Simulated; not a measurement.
Two states of NiF₂

```
CELL_PARAMETERS angstrom
4.66951 0.00000 0.00000
0.00000 4.66951 0.00000
0.00000 0.00000 3.06951
ATOMIC_POSITIONS crystal
Ni 0.00000 0.00000 0.00000
Ni 0.50000 0.50000 0.50000
F 0.30400 0.30400 0.00000
F 0.69600 0.69600 0.00000
F 0.80400 0.19600 0.50000
F 0.19600 0.80400 0.50000
```

The numbers come from plane-wave PAW DFT: r2SCAN, 500 eV, 5×5×8 Γ-centred k points, gaussian occupations (width 0.0161 eV). Nothing was relaxed.

State A: Ni1 up, Ni2 down (collinear spin). State B: Ni1 up, Ni2 up (collinear spin).

**Question.** Which state is lower, and how do they differ?

**Answer.** State A is lower by 10.4 meV an atom at zero smearing.

```csv
state,free energy (meV/atom),largest moment in a small sphere (μB),net moment (μB/cell),gap on mesh (eV),pressure (GPa),largest force (eV/Å)
A,0.0,1.71,0.00,3.06,-1.3,0.07
B,10.4,1.74,4.00,2.50,-0.9,0.04
```

Origin: a known structure type with other elements, at an estimated volume, so it need not be a known compound. Caveats: gaps of Fe, Co and Ni magnets come out low on these datasets; an odd or shifted mesh can miss the band edges, so this level's true gap may be smaller.

Run times: of two timed runs behind this (inputs of 6 atoms), the shorter needed 39 s of wall time and the longer 46 s, on one thread (processor not recorded). The program was a development build.
